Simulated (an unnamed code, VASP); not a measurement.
# One calculation of InGaN2, two programs

```
CELL_PARAMETERS angstrom
3.36700 0.00000 0.00000
-1.68350 2.91591 0.00000
0.00000 0.00000 10.88800
ATOMIC_POSITIONS crystal
In 0.33333 0.66667 0.00000
In 0.66667 0.33333 0.25000
Ga 0.33333 0.66667 0.50000
Ga 0.66667 0.33333 0.75000
N 0.33333 0.66667 0.18850
N 0.33333 0.66667 0.68850
N 0.66667 0.33333 0.43850
N 0.66667 0.33333 0.93850
```

The cell comes from a database or a generator and needn't be the stable form of this composition.

Alike in both runs: task relaxation of cell and atoms; functional PBEsol; k mesh 6 × 6 × 2; occupations gaussian, width 0.1 eV; no spin polarisation.

|  | VASP | unnamed code |
| --- | --- | --- |
| version | VASP 6.6.1 | unnamed code |
| potentials or method | VASP PAW PBE potentials, release 64 (In_d, Ga_d, N) | scalar-relativistic, plane waves, PAW |
| plane-wave cutoff (eV) | 600 | 420 |
| valence electrons in the cell | 72 | 72 |

|  | VASP | unnamed code | unnamed code less VASP |
| --- | --- | --- | --- |
| gap on the k mesh at the Fermi level, each at its own relaxed structure (eV) | 0.22 | 0.22 | -0.004 |
| relaxed volume (Å³/atom) | 13.39 | 13.39 | 0.000 |
| relaxed cell length with the largest relative difference (Å) | 10.990 | 10.995 | +0.0058 |
| energy change over the relaxation (meV/atom) | -78 | -77 | +0.7 |

The unnamed code warned: «pseudo_functional_mismatch».

Caveats: the PAW data sets were made with another functional, which shifts forces and pressure a little (VASP); spin-orbit coupling is left out, which moves the levels of the heavy elements.

Time and hardware:

- unnamed code: 5.2 s of wall time on 4 threads of an Intel Xeon 6975P-C (Granite Rapids), started by `dft run input.yaml --threads 4 --pin off --max-ram 12288MiB --backend cpu --events-out ev --progress --plain --runs-dir out`.

Each run was timed once on a shared host, so it is rough. The unnamed code's time covers its whole relaxation, of 6 steps. The unnamed code was a development build.
